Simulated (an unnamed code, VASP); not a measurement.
**ZrSe2 in VASP and in the unnamed code**

```
Zr Se
1.0
     3.75456    0.00000    0.00000
    -1.87728    3.25154    0.00000
     0.00000    0.00000   32.00000
Zr Se
1 2
Direct
  0.00000 0.00000 0.50000
  0.33333 0.66667 0.54981
  0.66667 0.33333 0.45019
```

The cell was built by a generator and needn't be a form met in nature.

Alike in both runs: functional PBE; dispersion D3(BJ); k mesh 12 × 12 × 1; occupations gaussian, width 0.02 eV; no spin polarisation.

The unnamed code relaxed the structure, and its values are those at the end. VASP's run is a single point on that final structure, the one shown.

|  | VASP | unnamed code |
| --- | --- | --- |
| version | VASP 6.6.1 | unnamed code |
| potentials or method | VASP PAW PBE potentials, release 64 (Zr_sv, Se) | scalar-relativistic, plane waves, PAW |
| plane-wave cutoff (eV) | 520 | 420 |
| valence electrons in the cell | 24 | 44 |

|  | VASP | unnamed code | unnamed code less VASP |
| --- | --- | --- | --- |
| gap on the k mesh at the Fermi level (eV) | 0.38 | 0.38 | +0.001 |
| least direct gap on the mesh (eV) | 1.10 | 1.10 | +0.003 |
| rms of the force components (eV/Å) | 0.008 | 0.000 | -0.0085 |

The two sets of potentials don't hold the same shells in valence.
